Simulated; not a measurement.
**LaP (rocksalt): zero-pressure volume and bulk modulus with revPBE**

Aim: take the cell of LaP (rocksalt) to zero pressure with revPBE, then fit an equation of state.

Method: DFT revPBE, scalar-relativistic, plane waves, PAW.

**1. The system as given**

It takes space group Fm-3m (No. 225, cubic). The conventional cell has a = 6.025 Å, b = 6.025 Å, c = 6.025 Å, α = 90.00°, β = 90.00°, γ = 90.00°. Around La (site symmetry m-3m) lie 6 P at 3.01 Å. P (site symmetry m-3m) is surrounded by 6 La at 3.01 Å.

Structure file:

```cif
data_structure
_symmetry_space_group_name_H-M 'Fm-3m'
_symmetry_Int_Tables_number 225
_cell_length_a 6.0250
_cell_length_b 6.0250
_cell_length_c 6.0250
_cell_angle_alpha 90.000
_cell_angle_beta 90.000
_cell_angle_gamma 90.000
_cell_volume 218.71
loop_
_atom_site_label
_atom_site_type_symbol
_atom_site_symmetry_multiplicity
_atom_site_Wyckoff_symbol
_atom_site_fract_x
_atom_site_fract_y
_atom_site_fract_z
_atom_site_occupancy
La1 La 4 b 0.50000 0.00000 0.00000 1
P1 P 4 a 0.00000 0.00000 0.00000 1
```

An earlier run on this cell at PBE gave 1.07 GPa at 27.339 Å³/atom (8×8×8 mesh), a metal on this mesh.

**2. At the given cell**

The input, input.yaml:

```yaml
crystal:
  lattice:
    - [0.0, 3.0124996987, 3.0124996987]
    - [3.0124996987, 0.0, 3.0124996987]
    - [3.0124996987, 3.0124996987, 0.0]
  atoms:
    - { symbol: La, position: [0.5, 0.5, 0.5] }
    - { symbol: P, position: [0.0, 0.0, 0.0] }
basis:
  ecutwfc: 420
  ecutrho_ratio: 4
kpoints:
  mp_grid: { grid: [8, 8, 8] }
hamiltonian:
  xc: revpbe
scf:
  occupations: { method: gaussian, width: 0.05 }
output:
  forces: true
  stress: true
  eigenvalues: true
```

Command:

```console
$ dft run input.yaml --threads 4 --pin off --max-ram 6144MiB --backend cpu --events-out ev --progress --plain --runs-dir out
```

The program printed, shortened:

```text
Warning: RAYON_NUM_THREADS=4 ignored (pool sized by the plan → 4); use --threads N
[...]
Pseudopotentials: kind: paw
Pseudopotential: La, paw, valence charge 11, recommended cutoff 420 eV (normal), La.paw
Pseudopotential: P, paw, valence charge 5, recommended cutoff 420 eV (normal), P.paw
Functional definition: revPBE
[...]
Crystal: 2 atoms, lattice volume = 54.678 Å³
Basis set: ecut = 420 eV, 1067 PW (Γ), exchange–correlation on 60×60×60 points (8 copies of the dense FFT grid, shifted against one another)
Bands: 12, of which v1, the nominal top of the filled ones, is band 8 counted from 1 (7 counted from 0)
Symmetry: 48 space group operations
Space group: Fm-3m (ITA 225), of the structure as read, at distance tolerance 3.8e-5 Å
k-points: 29 of 512
[...]
SCF iter   1: F=—  HF=-7018.160876 eV  |F-HF|=—  |Δ(HF+E_count)|=         —  Δρ=1.54e-3  dr2=1.89e-3  ethr=1.77e-3  ⟨swp⟩=5.1  Hψ=1895  notcnv=0
[...]
SCF iter   6: F=-7018.160026 eV  HF=-7018.160026 eV  |F-HF|=4.41e-9  |Δ(HF+E_count)|=   1.31e-8  Δρ=8.64e-6  dr2=1.92e-8  ethr=6.25e-10  ⟨swp⟩=7.1  Hψ=1889  notcnv=0
[...]
SCF converged after 6 iterations
Free energy (F): -7018.160026 eV
[...]
E sigma→0 (E₀):  -7018.159992 eV
Entropy (-TS):   -0.000067 eV (-0.034 meV/atom)
Fermi energy:    9.061983 eV
[...]
--- Forces (eV/Å), atoms counted from 1 ---
  atom   1  La     0.00000000     0.00000000     0.00000000
  atom   2  P     -0.00000000     0.00000000    -0.00000000
[...]
--- Stress (GPa, compression-positive) ---
        2.307316       0.000000       0.000000
        0.000000       2.307316       0.000000
       -0.000000      -0.000000       2.307316
  P = ⅓ Tr σ = 2.3073 GPa (23.073 kbar)
--- Band table (eV; the first three rows and the last of 29) ---
  k-point 0: bands = ["-22.7185", "-6.2482", "-6.2482", "-6.2482", "-0.1144", "9.1258", "9.1258", "9.1258", "10.8705", "10.8705", "10.8705", "11.6727"]
[...]
```

Wall time 0.62 s (4 threads of Arm Neoverse V1, shared host); peak memory 0.34 GiB.

In short: volume 27.339 Å³/atom, pressure 2.31 GPa, no gap.

**3. Stepping to 27.759 Å³/atom**

Changes to input.yaml since step 2:

```diff
@@ -2,5 +2,5 @@
   lattice:
-    - [0.0, 3.0124996987, 3.0124996987]
-    - [3.0124996987, 0.0, 3.0124996987]
-    - [3.0124996987, 3.0124996987, 0.0]
+    - [0.0, 3.0278673647, 3.0278673647]
+    - [3.0278673647, 0.0, 3.0278673647]
+    - [3.0278673647, 3.0278673647, 0.0]
   atoms:
```

Command:

```console
$ dft run input.yaml --threads 4 --pin off --max-ram 6144MiB --backend cpu --events-out ev --progress --plain --runs-dir out
```

The program printed, shortened:

```text
Warning: RAYON_NUM_THREADS=4 ignored (pool sized by the plan → 4); use --threads N
[...]
[... 4 set-up lines as earlier in the session ...]
[...]
Crystal: 2 atoms, lattice volume = 55.519 Å³
Basis set: ecut = 420 eV, 1067 PW (Γ), exchange–correlation on 60×60×60 points (8 copies of the dense FFT grid, shifted against one another)
Bands: 12, of which v1, the nominal top of the filled ones, is band 8 counted from 1 (7 counted from 0)
[... 2 set-up lines as earlier in the session ...]
k-points: 29 of 512
[...]
SCF iter   1: F=—  HF=-7018.169886 eV  |F-HF|=—  |Δ(HF+E_count)|=         —  Δρ=1.50e-3  dr2=1.80e-3  ethr=1.77e-3  ⟨swp⟩=5.0  Hψ=1867  notcnv=0
[...]
SCF iter   6: F=-7018.169048 eV  HF=-7018.169048 eV  |F-HF|=3.63e-9  |Δ(HF+E_count)|=   6.47e-9  Δρ=9.26e-6  dr2=2.47e-8  ethr=6.25e-10  ⟨swp⟩=7.2  Hψ=1927  notcnv=0
[...]
SCF converged after 6 iterations
Free energy (F): -7018.169048 eV
[...]
E sigma→0 (E₀):  -7018.168973 eV
Entropy (-TS):   -0.000149 eV (-0.075 meV/atom)
Fermi energy:    8.902308 eV
[...]
--- Forces (eV/Å), atoms counted from 1 ---
  atom   1  La     0.00000000    -0.00000000     0.00000000
  atom   2  P     -0.00000000     0.00000000    -0.00000000
[...]
--- Stress (GPa, compression-positive) ---
        1.145449       0.000000      -0.000000
        0.000000       1.145449       0.000000
        0.000000       0.000000       1.145449
  P = ⅓ Tr σ = 1.1454 GPa (11.454 kbar)
--- Band table (eV; the first three rows and the last of 29) ---
  k-point 0: bands = ["-22.9535", "-6.4837", "-6.4837", "-6.4837", "-0.2585", "8.9470", "8.9470", "8.9470", "10.6972", "10.6972", "10.6972", "11.4467"]
[...]
```

Wall time 0.61 s (4 threads of Arm Neoverse V1, shared host); peak memory 0.34 GiB.

Result: volume 27.759 Å³/atom, pressure 1.15 GPa, no gap.

**4. Stepping to 28.211 Å³/atom**

Changes to input.yaml since step 3:

```diff
@@ -2,5 +2,5 @@
   lattice:
-    - [0.0, 3.0278673647, 3.0278673647]
-    - [3.0278673647, 0.0, 3.0278673647]
-    - [3.0278673647, 3.0278673647, 0.0]
+    - [0.0, 3.0442125686, 3.0442125686]
+    - [3.0442125686, 0.0, 3.0442125686]
+    - [3.0442125686, 3.0442125686, 0.0]
   atoms:
```

Command:

```console
$ dft run input.yaml --threads 4 --pin off --max-ram 6144MiB --backend cpu --events-out ev --progress --plain --runs-dir out
```

The program printed, shortened:

```text
Warning: RAYON_NUM_THREADS=4 ignored (pool sized by the plan → 4); use --threads N
[...]
[... 4 set-up lines as earlier in the session ...]
[...]
Crystal: 2 atoms, lattice volume = 56.423 Å³
Basis set: ecut = 420 eV, 1067 PW (Γ), exchange–correlation on 60×60×60 points (8 copies of the dense FFT grid, shifted against one another)
Bands: 12, of which v1, the nominal top of the filled ones, is band 8 counted from 1 (7 counted from 0)
[... 2 set-up lines as earlier in the session ...]
k-points: 29 of 512
[...]
SCF iter   1: F=—  HF=-7018.173065 eV  |F-HF|=—  |Δ(HF+E_count)|=         —  Δρ=1.46e-3  dr2=1.77e-3  ethr=1.77e-3  ⟨swp⟩=5.0  Hψ=1864  notcnv=0
[...]
SCF iter   6: F=-7018.172220 eV  HF=-7018.172220 eV  |F-HF|=2.78e-9  |Δ(HF+E_count)|=   1.37e-7  Δρ=2.47e-6  dr2=4.24e-9  ethr=6.25e-10  ⟨swp⟩=7.2  Hψ=1813  notcnv=0
[...]
SCF converged after 6 iterations
Free energy (F): -7018.172220 eV
[...]
E sigma→0 (E₀):  -7018.172092 eV
Entropy (-TS):   -0.000257 eV (-0.128 meV/atom)
Fermi energy:    8.735696 eV
[...]
--- Forces (eV/Å), atoms counted from 1 ---
  atom   1  La     0.00000000    -0.00000000    -0.00000000
  atom   2  P     -0.00000000    -0.00000000    -0.00000000
[...]
--- Stress (GPa, compression-positive) ---
       -0.004355      -0.000000      -0.000000
        0.000000      -0.004355      -0.000000
        0.000000       0.000000      -0.004355
  P = ⅓ Tr σ = -0.0044 GPa (-0.044 kbar)
--- Band table (eV; the first three rows and the last of 29) ---
  k-point 0: bands = ["-23.1999", "-6.7303", "-6.7303", "-6.7303", "-0.4076", "8.7608", "8.7608", "8.7608", "10.5156", "10.5156", "10.5156", "11.2098"]
[...]
```

Run time: 0.6 s. Hardware: 4 threads of Arm Neoverse V1, shared host; peak memory 0.34 GiB.

Read off: volume 28.211 Å³/atom, pressure 0.00 GPa, metallic.

**5. Volume × 0.98 of the new zero**

Changes to input.yaml since step 4:

```diff
@@ -2,5 +2,5 @@
   lattice:
-    - [0.0, 3.0442125686, 3.0442125686]
-    - [3.0442125686, 0.0, 3.0442125686]
-    - [3.0442125686, 3.0442125686, 0.0]
+    - [0.0, 3.0237809961, 3.0237809961]
+    - [3.0237809961, 0.0, 3.0237809961]
+    - [3.0237809961, 3.0237809961, 0.0]
   atoms:
```

Command:

```console
$ dft run input.yaml --threads 4 --pin off --max-ram 6144MiB --backend cpu --events-out ev --progress --plain --runs-dir out
```

The program printed, shortened:

```text
Warning: RAYON_NUM_THREADS=4 ignored (pool sized by the plan → 4); use --threads N
[...]
[... 4 set-up lines as earlier in the session ...]
[...]
Crystal: 2 atoms, lattice volume = 55.294 Å³
Basis set: ecut = 420 eV, 1067 PW (Γ), exchange–correlation on 60×60×60 points (8 copies of the dense FFT grid, shifted against one another)
Bands: 12, of which v1, the nominal top of the filled ones, is band 8 counted from 1 (7 counted from 0)
[... 2 set-up lines as earlier in the session ...]
k-points: 29 of 512
[...]
SCF iter   1: F=—  HF=-7018.168139 eV  |F-HF|=—  |Δ(HF+E_count)|=         —  Δρ=1.51e-3  dr2=1.81e-3  ethr=1.77e-3  ⟨swp⟩=5.0  Hψ=1873  notcnv=0
[...]
SCF iter   6: F=-7018.167229 eV  HF=-7018.167229 eV  |F-HF|=1.04e-9  |Δ(HF+E_count)|=   1.02e-8  Δρ=1.07e-5  dr2=3.48e-8  ethr=6.25e-10  ⟨swp⟩=7.2  Hψ=1939  notcnv=0
[...]
SCF converged after 6 iterations
Free energy (F): -7018.167229 eV
[...]
E sigma→0 (E₀):  -7018.167167 eV
Entropy (-TS):   -0.000124 eV (-0.062 meV/atom)
Fermi energy:    8.944483 eV
[...]
--- Forces (eV/Å), atoms counted from 1 ---
  atom   1  La     0.00000000    -0.00000000     0.00000000
  atom   2  P     -0.00000000     0.00000000     0.00000000
[...]
--- Stress (GPa, compression-positive) ---
        1.446610       0.000000      -0.000000
        0.000000       1.446610       0.000000
        0.000000       0.000000       1.446610
  P = ⅓ Tr σ = 1.4466 GPa (14.466 kbar)
--- Band table (eV; the first three rows and the last of 29) ---
  k-point 0: bands = ["-22.8914", "-6.4214", "-6.4214", "-6.4214", "-0.2205", "8.9942", "8.9942", "8.9942", "10.7430", "10.7430", "10.7430", "11.5065"]
[...]
```

It took 0.61 s on 4 threads of Arm Neoverse V1, shared host; peak memory 0.34 GiB.

Result: volume 27.647 Å³/atom, pressure 1.45 GPa, metallic.

**6. Volume × 1.02 of the new zero**

Changes to input.yaml since step 5:

```diff
@@ -2,5 +2,5 @@
   lattice:
-    - [0.0, 3.0237809961, 3.0237809961]
-    - [3.0237809961, 0.0, 3.0237809961]
-    - [3.0237809961, 3.0237809961, 0.0]
+    - [0.0, 3.0643735043, 3.0643735043]
+    - [3.0643735043, 0.0, 3.0643735043]
+    - [3.0643735043, 3.0643735043, 0.0]
   atoms:
```

Command:

```console
$ dft run input.yaml --threads 4 --pin off --max-ram 6144MiB --backend cpu --events-out ev --progress --plain --runs-dir out
```

The program printed, shortened:

```text
Warning: RAYON_NUM_THREADS=4 ignored (pool sized by the plan → 4); use --threads N
[...]
[... 4 set-up lines as earlier in the session ...]
[...]
Crystal: 2 atoms, lattice volume = 57.551 Å³
Basis set: ecut = 420 eV, 1139 PW (Γ), exchange–correlation on 60×60×60 points (8 copies of the dense FFT grid, shifted against one another)
Bands: 12, of which v1, the nominal top of the filled ones, is band 8 counted from 1 (7 counted from 0)
[... 1 set-up line as earlier in the session ...]
Space group: Fm-3m (ITA 225), of the structure as read, at distance tolerance 3.9e-5 Å
k-points: 29 of 512
[...]
SCF iter   1: F=—  HF=-7018.168313 eV  |F-HF|=—  |Δ(HF+E_count)|=         —  Δρ=1.43e-3  dr2=1.86e-3  ethr=1.77e-3  ⟨swp⟩=4.9  Hψ=1847  notcnv=0
[...]
SCF iter   6: F=-7018.167512 eV  HF=-7018.167511 eV  |F-HF|=3.21e-9  |Δ(HF+E_count)|=   1.44e-7  Δρ=4.17e-6  dr2=1.53e-8  ethr=6.25e-10  ⟨swp⟩=7.1  Hψ=1811  notcnv=0
[...]
SCF converged after 6 iterations
Free energy (F): -7018.167512 eV
[...]
E sigma→0 (E₀):  -7018.167347 eV
Entropy (-TS):   -0.000330 eV (-0.165 meV/atom)
Fermi energy:    8.534630 eV
[...]
--- Forces (eV/Å), atoms counted from 1 ---
  atom   1  La     0.00000000    -0.00000000    -0.00000000
  atom   2  P     -0.00000000    -0.00000000    -0.00000000
[...]
--- Stress (GPa, compression-positive) ---
       -1.309696      -0.000000       0.000000
       -0.000000      -1.309696      -0.000000
       -0.000000      -0.000000      -1.309696
  P = ⅓ Tr σ = -1.3097 GPa (-13.097 kbar)
--- Band table (eV; the first three rows and the last of 29) ---
  k-point 0: bands = ["-23.4985", "-7.0289", "-7.0289", "-7.0289", "-0.5861", "8.5368", "8.5368", "8.5368", "10.2956", "10.2956", "10.2956", "10.9229"]
[...]
```

It took 0.63 s on 4 threads of Arm Neoverse V1, shared host; peak memory 0.34 GiB.

Result: volume 28.776 Å³/atom, pressure -1.31 GPa, metallic.

**7. Volume × 0.96 of the new zero**

Changes to input.yaml since step 6:

```diff
@@ -2,5 +2,5 @@
   lattice:
-    - [0.0, 3.0643735043, 3.0643735043]
-    - [3.0643735043, 0.0, 3.0643735043]
-    - [3.0643735043, 3.0643735043, 0.0]
+    - [0.0, 3.0030695174, 3.0030695174]
+    - [3.0030695174, 0.0, 3.0030695174]
+    - [3.0030695174, 3.0030695174, 0.0]
   atoms:
```

Command:

```console
$ dft run input.yaml --threads 4 --pin off --max-ram 6144MiB --backend cpu --events-out ev --progress --plain --runs-dir out
```

The program printed, shortened:

```text
Warning: RAYON_NUM_THREADS=4 ignored (pool sized by the plan → 4); use --threads N
[...]
[... 4 set-up lines as earlier in the session ...]
[...]
Crystal: 2 atoms, lattice volume = 54.166 Å³
Basis set: ecut = 420 eV, 1067 PW (Γ), exchange–correlation on 60×60×60 points (8 copies of the dense FFT grid, shifted against one another)
Bands: 12, of which v1, the nominal top of the filled ones, is band 8 counted from 1 (7 counted from 0)
[... 2 set-up lines as earlier in the session ...]
k-points: 29 of 512
[...]
SCF iter   1: F=—  HF=-7018.152356 eV  |F-HF|=—  |Δ(HF+E_count)|=         —  Δρ=1.57e-3  dr2=1.92e-3  ethr=1.77e-3  ⟨swp⟩=5.1  Hψ=1876  notcnv=0
[...]
SCF iter   6: F=-7018.151463 eV  HF=-7018.151463 eV  |F-HF|=1.71e-9  |Δ(HF+E_count)|=   1.91e-8  Δρ=9.40e-6  dr2=2.56e-8  ethr=6.25e-10  ⟨swp⟩=7.4  Hψ=1895  notcnv=0
[...]
SCF converged after 6 iterations
Free energy (F): -7018.151463 eV
[...]
E sigma→0 (E₀):  -7018.151443 eV
Entropy (-TS):   -0.000040 eV (-0.020 meV/atom)
Fermi energy:    9.161626 eV
[...]
--- Forces (eV/Å), atoms counted from 1 ---
  atom   1  La     0.00000000    -0.00000000    -0.00000000
  atom   2  P     -0.00000000     0.00000000     0.00000000
[...]
--- Stress (GPa, compression-positive) ---
        3.060185       0.000000       0.000000
       -0.000000       3.060185       0.000000
        0.000000      -0.000000       3.060185
  P = ⅓ Tr σ = 3.0602 GPa (30.602 kbar)
--- Band table (eV; the first three rows and the last of 29) ---
  k-point 0: bands = ["-22.5727", "-6.1019", "-6.1019", "-6.1019", "-0.0242", "9.2374", "9.2374", "9.2374", "10.9782", "10.9782", "10.9782", "11.8098"]
[...]
```

It took 0.61 s on 4 threads of Arm Neoverse V1, shared host; peak memory 0.34 GiB.

This gives: volume 27.083 Å³/atom, pressure 3.06 GPa, metallic.

**8. Volume × 1.04 of the new zero**

Changes to input.yaml since step 7:

```diff
@@ -2,5 +2,5 @@
   lattice:
-    - [0.0, 3.0030695174, 3.0030695174]
-    - [3.0030695174, 0.0, 3.0030695174]
-    - [3.0030695174, 3.0030695174, 0.0]
+    - [0.0, 3.0842725911, 3.0842725911]
+    - [3.0842725911, 0.0, 3.0842725911]
+    - [3.0842725911, 3.0842725911, 0.0]
   atoms:
```

Command:

```console
$ dft run input.yaml --threads 4 --pin off --max-ram 6144MiB --backend cpu --events-out ev --progress --plain --runs-dir out
```

The program printed, shortened:

```text
Warning: RAYON_NUM_THREADS=4 ignored (pool sized by the plan → 4); use --threads N
[...]
[... 4 set-up lines as earlier in the session ...]
[...]
Crystal: 2 atoms, lattice volume = 58.680 Å³
Basis set: ecut = 420 eV, 1139 PW (Γ), exchange–correlation on 60×60×60 points (8 copies of the dense FFT grid, shifted against one another)
Bands: 12, of which v1, the nominal top of the filled ones, is band 8 counted from 1 (7 counted from 0)
[... 2 set-up lines as earlier in the session ...]
k-points: 29 of 512
[...]
SCF iter   1: F=—  HF=-7018.154902 eV  |F-HF|=—  |Δ(HF+E_count)|=         —  Δρ=1.43e-3  dr2=1.96e-3  ethr=1.77e-3  ⟨swp⟩=4.9  Hψ=1873  notcnv=0
[...]
SCF iter   6: F=-7018.154063 eV  HF=-7018.154063 eV  |F-HF|=1.05e-8  |Δ(HF+E_count)|=   5.45e-8  Δρ=7.54e-6  dr2=1.56e-8  ethr=6.25e-10  ⟨swp⟩=7.4  Hψ=1968  notcnv=0
[...]
SCF converged after 6 iterations
Free energy (F): -7018.154063 eV
[...]
E sigma→0 (E₀):  -7018.153921 eV
Entropy (-TS):   -0.000285 eV (-0.142 meV/atom)
Fermi energy:    8.340535 eV
[...]
--- Forces (eV/Å), atoms counted from 1 ---
  atom   1  La     0.00000000    -0.00000000    -0.00000000
  atom   2  P     -0.00000000     0.00000000     0.00000000
[...]
--- Stress (GPa, compression-positive) ---
       -2.489443       0.000000       0.000000
       -0.000000      -2.489443       0.000000
       -0.000000       0.000000      -2.489443
  P = ⅓ Tr σ = -2.4894 GPa (-24.894 kbar)
--- Band table (eV; the first three rows and the last of 29) ---
  k-point 0: bands = ["-23.7875", "-7.3175", "-7.3175", "-7.3175", "-0.7572", "8.3212", "8.3212", "8.3212", "10.0826", "10.0826", "10.0826", "10.6452"]
[...]
```

It took 0.61 s on 4 threads of Arm Neoverse V1, shared host; peak memory 0.34 GiB.

Read off: volume 29.340 Å³/atom, pressure -2.49 GPa, mesh gap 0.04 eV.

**9. Energy and pressure against volume**

Energies have the smearing extrapolated to zero and count from the lowest point.

```csv
volume (Å³/atom),energy (meV/atom),pressure (GPa)
27.083,10.32,3.06
27.647,2.46,1.45
28.211,0.00,0.00
28.776,2.37,-1.31
29.340,9.09,-2.49
```

volume (Å³/atom), energy (meV/atom) and a bar:
```
    27.08       10.3 ##############################
    27.65        2.5 #######
    28.21        0.0 
    28.78        2.4 #######
    29.34        9.1 ##########################
```

**10. What came out**

| quantity | value |
| --- | --- |
| V0 | 28.206 Å³/atom |
| B0 | 69 GPa |
| gap on the mesh | none (metal) |
| time in all | 4.3 s |

**Reading.** revPBE puts the minimum at 28.21 Å³/atom, +3.2 % from the cell given, which stood at 1.1 GPa under PBE, with a bulk modulus of 69 GPa. The PAW datasets were made for PBE.
